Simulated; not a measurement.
Computed with DFT PBE, scalar-relativistic, plane waves, PAW. Settings: cutoff 420 eV, Γ-centred meshes spaced at most about 0.3 Å⁻¹, and about 0.25 Å⁻¹ or finer for metals (2π included), Gaussian smearing. Spin is collinear in cells that carry moments; the others ran without spin or lost their moments.

These are static total energies at zero pressure.

Two forms of Ga₃Mo were relaxed alike.

A. (no moments)

Space group P6_3/mmc (No. 194). a = 5.494 Å, b = 5.494 Å, c = 4.769 Å, α = 90.00°, β = 90.00°, γ = 120.00°
```
atom  site  symmetry       x       y       z
  Ga    6h       mm2  0.1672  0.3344  0.2500
  Mo    2d      -6m2  0.6667  0.3333  0.2500
```

B. (parallel moments up to 0.6 μB)

Space group I4/mmm (No. 139). a = 3.816 Å, b = 3.816 Å, c = 8.498 Å, α = 90.00°, β = 90.00°, γ = 90.00°
| atom | site | symmetry | x | y | z |
| --- | --- | --- | --- | --- | --- |
| Ga | 4d | -4m2 | 0.0000 | 0.5000 | 0.2500 |
| Ga | 2b | 4/mmm | 0.5000 | 0.5000 | 0.0000 |
| Mo | 2a | 4/mmm | 0.0000 | 0.0000 | 0.0000 |

Question: Which form is favoured at zero pressure, and by what margin per atom?

Answer: B is lower, by 142 meV/atom. A has the Ni3Sn (D0_19) type, space group P6_3/mmc (No. 194), 15.6 Å³/atom and no gap on its mesh; B has the TiAl3 (D0_22) type, space group I4/mmm (No. 139), 15.5 Å³/atom and no gap. Counting all near atoms (those within 1.25 times the shortest distance at each site), A and B both have Ga 12, Mo 12. Their magnetic states differ too, which can make part of the margin. Both come from invented guesses. The lowest form computed isn't among them: it has space group P4_2/mnm (No. 136), 19.9 Å³/atom and lies 36 meV/atom below the best shown.

Another magnetic order may lie lower. Cells relaxed within their symmetry can be saddle points. Some candidate types were left out of the draw beforehand, so a known form may be missing.
